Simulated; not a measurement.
Settings compared: Ga$_{3}$Cu$_{2}$Te

Launch command:

```bash
dft run input.yaml --threads 1 --pin off --max-ram 2560MiB --backend cpu --events-out ev --progress --plain --runs-dir out
```

input.yaml:

```yaml
crystal:
  lattice:
    - [5.95459, -6.5e-05, 0.002434]
    - [-3.2e-05, 2.979155, 0.000148]
    - [0.002511, 0.000305, 6.147595]
  atoms:
    - { symbol: Te, position: [0.236272, 0.528808, 0.307175] }
    - { symbol: Ga, position: [0.725764, 0.586357, 0.289275] }
    - { symbol: Ga, position: [0.255096, 0.51113, 0.693961] }
    - { symbol: Ga, position: [0.713966, 0.534388, 0.757502] }
    - { symbol: Cu, position: [0.042448, 0.020222, 0.975084] }
    - { symbol: Cu, position: [0.492843, 0.977357, 0.025144] }
kpoints:
  mp_grid: { grid: [3, 6, 3], shift: [0.5, 0.0, 0.5] }
magnetization:
  spin_polarized: true
scf:
  occupations: { method: gaussian, width: 0.1831 }
hamiltonian:
  pseudopotentials: { kind: paw }
  xc: r2scan
  hubbard:
    projectors: all-electron-ortho-atomic
    sites: [{ species: Cu, l: d, u_eff: 5.1 }]
basis:
  ecutwfc: 500
output:
  forces: true
  stress: true
  eigenvalues: true
```

Origin of the cell: a cell with a point defect, so it need not be a known compound.

Output of this run (shortened):

```
SCF iter   1: F=—  HF=-31626.350365 eV  Δρ=2.98e-2  dr2=8.31e0  dr2_τ=3.66e-3  dr2_m=0.00e0  M=0.000 μB ∫|m|=0.000 μB  defer=1
SCF iter   2: F=—  HF=-31625.508152 eV  Δρ=1.53e-2  dr2=4.29e0  dr2_τ=3.98e-3  dr2_m=0.00e0  M=0.000 μB ∫|m|=0.000 μB  defer=80
SCF iter   3: F=—  HF=-31625.176682 eV  Δρ=1.27e-2  dr2=1.39e0  dr2_τ=1.11e-3  dr2_m=0.00e0  M=0.000 μB ∫|m|=0.000 μB  defer=81
SCF iter   4: F=—  HF=-31622.929155 eV  Δρ=1.91e-2  dr2=1.68e-1  dr2_τ=4.15e-3  dr2_m=3.39e-1  M=3.074 μB ∫|m|=3.099 μB  defer=84
SCF iter   5: F=—  HF=-31624.694488 eV  Δρ=1.57e-2  dr2=1.20e-1  dr2_τ=2.12e-3  dr2_m=1.90e-1  M=0.891 μB ∫|m|=0.937 μB  defer=191
[… 7 lines left out …]
SCF iter  13: F=—  HF=-31625.066861 eV  Δρ=6.24e-5  dr2=3.49e-5  dr2_τ=3.11e-8  dr2_m=0.00e0  M=0.000 μB ∫|m|=0.000 μB  defer=66
SCF iter  14: F=—  HF=-31625.066865 eV  Δρ=3.67e-5  dr2=4.01e-6  dr2_τ=6.02e-9  dr2_m=0.00e0  M=0.000 μB ∫|m|=0.000 μB  defer=66
SCF iter  15: F=—  HF=-31625.066864 eV  Δρ=1.35e-5  dr2=8.25e-7  dr2_τ=2.28e-9  dr2_m=0.00e0  M=0.000 μB ∫|m|=0.000 μB  defer=66
SCF iter  16: F=—  HF=-31625.066864 eV  Δρ=6.76e-6  dr2=2.38e-7  dr2_τ=3.07e-10  dr2_m=0.00e0  M=0.000 μB ∫|m|=0.000 μB  defer=66
SCF iter  17: F=-31625.066864 eV  HF=-31625.066864 eV  Δρ=2.22e-6  dr2=3.82e-8  dr2_τ=8.21e-11  dr2_m=0.00e0  M=0.000 μB ∫|m|=0.000 μB
SCF 1 converged in 17 iterations: F = -31625.066864 eV  dr2 = 3.82e-8
SCF converged after 17 iterations
Magnetization: 0.0000 μB (46.5000 up, 46.5000 down)
Absolute magnetization: 0.0000 μB (∫|ρ↑−ρ↓|)
Spin contamination: 0.0000 ħ² per cell (⟨S²⟩ above its minimum at these occupations)
Per-site moments (μB) at R_I (Å): [(0.0, 0.982209), (0.0, 1.003699), (0.0, 0.982209), (0.0, 1.025408), (0.0, 1.069708), (0.0, 1.003699)]
Free energy (F): -31625.066864 eV
Harris-Foulkes:  -31625.066864 eV  (|F-HF|=3.13e-8)
Internal energy: -31625.025908 eV  (E = F + TS)
E sigma→0 (E₀):  -31625.046386 eV
Entropy (-TS):   -0.040956 eV (-6.826 meV/atom)
Fermi energy:    11.648957 eV
--- Per-component energies (eV) ---
  E_band       = -1287.739170
  E_kinetic    = 1129.556565
  E_local      = -17352.830425  (includes V_loc(G=0)·N_el)
  E_nonlocal   = 1777.119200
  E_hartree    = 8190.635763
  E_xc         = -468.753629
  E_vxc        = -538.199585  (∫ρ·V_xc dr)
  E_hubbard    = 0.843427  (on-site DFT+U / exact-exchange correction)
  E_vhub       = -48.453318  (the Hubbard potential's part of the band-sum identity)
  E_paw        = -14065.737931  (= ΣΔE_a)
  E_vpaw       = -2670.558552  (= ΣTr[D̂ρ^β])
  E_aug_tail   = 0.000134  (compensation charges beyond the density's cutoff)
  E_vtau       = 34.368678  (kinetic-family band-sum trace: ∫τ·v_τ [+ j·A + Jᵃ·Aᵃ] dr)
  E_ewald      = -10833.582442
[… 7 lines left out …]
  atom   3  Ga     0.125397    -0.017358     3.478488
  atom   4  Ga     0.453237    -0.114744    -0.400455
  atom   5  Cu    -0.524901    -0.006077    -0.838409
  atom   6  Cu     0.177284     0.417138    -0.744881
  max |Σ_I F_I| component: 6.51e-5 eV/Å
--- Stress (GPa, compression-positive) ---
        0.548205      -0.766092      -0.436371
       -0.766092       7.133192      -0.308474
       -0.436371      -0.308475       8.421921
  P = ⅓ Tr σ = 5.3678 GPa (53.678 kbar)
Occupation matrices written to <dir>
```

The same input was run again with these changes:

1. `scf.occupations.method` gaussian → methfessel_paxton; `scf.occupations.width` 0.1831 → 0.3
2. `basis.xc_grid` default → 3
3. `scf.n_extra_bands` default → 2; `kpoints.mp_grid.grid` [3, 6, 3] → [2, 4, 2]
4. `scf.mixing.algorithm` default → msr1; `scf.mixing.beta` default → 0.9; `scf.mixing.ndim` default → 2; `accuracy` default → low

```csv
run,end,SCF iterations,P (GPa),max force component (eV/Å),gap on mesh (eV),moment (μB),ΔE(σ→0) (meV/atom)
base,converged,17,5.37,3.478,–,0.00,0
1,converged,17,5.37,3.468,–,0.00,0.46
2,converged,17,5.37,3.478,–,0.00,0.00
3,converged,17,3.74,3.527,–,0.00,-109.42
4,converged,22,5.37,3.478,–,0.00,0.00
```

Energies are compared only where functional, datasets, charge and starting cell are the same.

Not properties of the system: run 3 (too coarse or loose: `scf.n_extra_bands` = 2, `kpoints.mp_grid.grid` = [2, 4, 2]).

Caveats of the base run: no moments, though an odd count or open d shells may carry them; no spin-orbit coupling, though heavy elements are present; spin is on but no moment was typed; the k mesh is coarse if the cell is a metal; wide smearing.

The base run took 58 s of wall time on 1 CPU thread(s) of a shared host, from the program's own first density.
